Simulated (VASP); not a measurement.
# BN: G0W0 on PBE, by vacuum

BN, sheet, 2 atoms in the cell. PBE, GW; PAW potentials N_GW, B_GW (PBE set).

| Vacuum (Å) | Quasiparticle gap on the mesh (eV) | Gap of the starting point on the mesh (eV) | Quasiparticle gap at the zone centre (eV) | Starting gap at the zone centre (eV) | Correction of the gap between the band edges on the mesh (eV) | Time (s) |
|---|---|---|---|---|---|---|
| 6 | 5.23 | 4.11 | 6.65 | 5.45 | 1.12 | 12 |
| 9 | 5.77 | 4.49 | 7.18 | 5.83 | 1.27 | 26 |
| 12 | 6.12 | 4.64 | 7.55 | 5.97 | 1.48 | 50 |
| 15 | 6.33 | 4.68 | 7.78 | 6.01 | 1.66 | 81 |

Limits: the sum over empty states is short: their number is 0.6 times that of the plane waves under the response cutoff; the gaps are those between levels on the mesh, so a band edge that lies off it isn't seen; the Coulomb term isn't truncated, so periodic images screen the sheet at any of these heights, and a lone sheet's gap is wider.

## Input of the first row

INCAR.step1:
```
ALGO = Normal ; EDIFF = 1E-8
ENCUT = 500 ; GGA = PE
ISMEAR = 0 ; KPAR = 4
LASPH = T ; LCHARG = F
LREAL = F ; LWAVE = T
NELM = 150 ; PREC = Accurate
SIGMA = 0.05
```

INCAR.step2, as INCAR.step1 but for:
```
- ALGO = Normal
- NELM = 150
+ ALGO = Exact
+ ISTART = 1
+ LOPTICS = T
+ NBANDS = 32
+ NELM = 1
```

INCAR.step3:
```
ALGO = EVGW0 ; ENCUT = 500
ENCUTGW = 80 ; GGA = PE
ISMEAR = 0 ; ISTART = 1
KPAR = 4 ; LASPH = T
LCHARG = F ; LREAL = F
LWAVE = F ; NBANDS = 32
NBANDSGW = 8 ; NELMGW = 1
NOMEGA = 48 ; PREC = Accurate
PRECFOCK = Fast ; SIGMA = 0.05
```

KPOINTS:
```
k-points
0
Gamma
  6 6 1
```

POSCAR:
```
BN
1.0
    2.5017062525      0.0000000000      0.0000000000
    1.2492946936     -2.1674401819      0.0000000000
    0.0000000000      0.0000000000     -6.0000000000
N B
1 1
Direct
    0.0000000000      1.0000000000      0.5000000000
    0.6666026900      0.6666026900      0.5000000000
```

Commands (each step's output is kept before the next begins):
```
cat potpaw_PBE.64/N_GW/POTCAR potpaw_PBE.64/B_GW/POTCAR > POTCAR
cp INCAR.step1 INCAR
mpirun -np 4 vasp_std > vasp.out
cp INCAR.step2 INCAR
mpirun -np 4 vasp_std > vasp.out
cp INCAR.step3 INCAR
mpirun -np 4 vasp_std > vasp.out
```

VASP 6.6.1 took 12 s on 4 cores (AMD EPYC 9R45 (Zen 5)), a shared host.
